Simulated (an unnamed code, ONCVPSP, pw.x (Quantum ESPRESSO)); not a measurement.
**From atom to crystal: ONCV potential for W**

ONCVPSP 4.0.1.1 (patched build) input, shortened (lines: element, Z, core and valence counts, functional; n l f; lmax; l rc ep ncon nbas qcut; lloc lpopt rc5 dvloc0; l nproj debl; icmod fcfact rcfact), PBEsol, scalar-relativistic:

```
  W 74.00   11    3  -116133      upf
    1    0    2.00
    2    0    2.00
    2    1    6.00
    3    0    2.00
    3    1    6.00
    3    2   10.00
    4    0    2.00
    4    1    6.00
    4    2   10.00
    4    3   14.00
    5    0    2.00
    5    1    6.00
    5    2    4.00
    6    0    2.00
    2
    0    2.75    0.00    5    9    2.40
    1    1.55    0.00    3    7    8.10
    2    2.65    0.00    4    9    5.00
    4    5    1.35    4.00
    0    2    3.80
    1    2    2.80
    2    1    2.10
    3    2.75    1.50
```

Atomic tests: cutoffs needed: 23 Ha and 28 Ha (the cutoffs (Ha) at which the residual kinetic energy of the hardest occupied pseudo-wave falls to 1 and 0.1 mHa per electron); ghost test: no bound ghost flagged; GHOST(+) flagged for s at 8.3 eV, d at 363.6 eV; configuration tests: 2 of 4 tests not solved or not reliable.

Crystal test: fcc W in pw.x 7.5, no spin, 14³ k-points, Fermi–Dirac smearing 0.01 Ry, cutoffs 65/260 Ry. The reference is all-electron LAPW (unnamed code) with the same functional, mesh and smearing; V0 and B0 come from Birch–Murnaghan fits to the pressures at five volumes. Errors are pseudo minus all-electron; Δ is the rms difference of the E(V) curves that follow from these fits, minima aligned, over ±6 % about the mean V0. Mesh and smearing are coarse, so the numbers serve the comparison and aren't converged zero-temperature values; the lattice is a test structure that the element need not adopt.

| V (Å³/atom) | P all-electron (GPa) | P pseudo (GPa) |
| --- | --- | --- |
| 15.195 | 17.15 | 14.67 |
| 15.595 | 8.12 | 5.98 |
| 15.995 | 0.14 | -1.70 |
| 16.395 | -6.90 | -8.50 |
| 16.795 | -13.11 | -14.48 |

All-electron: a0 = 4.000 Å (V0 = 16.00 Å³/atom), B0 = 298.8 GPa.

Pseudopotential: mean pressure error (GPa): -1.89; a0 (Å): 3.992; a0 error (%): -0.21; B0 error (%): -1.2; Δ (meV/atom): 6.7. The generator flags a localised state at positive energy (s at 8 eV). Atomic configuration tests: 2 of 4 tests not solved or not reliable.

Question: At the middle volume, how do free energy and pressure move when the wave cutoff is lowered (ecutrho kept at four times it)?

Answer:

```tsv
cutoff (Ry)	shift of F (meV/atom)	shift of P (GPa)
29	+1781.3	-25.06
39	+555.9	-22.11
52	+39.9	-3.50
```

The run at the middle volume (104 k-points, 7 iterations) took about 31 s on one core of a shared host (Neoverse-N1, 64 threads, 124 GiB, load 60).
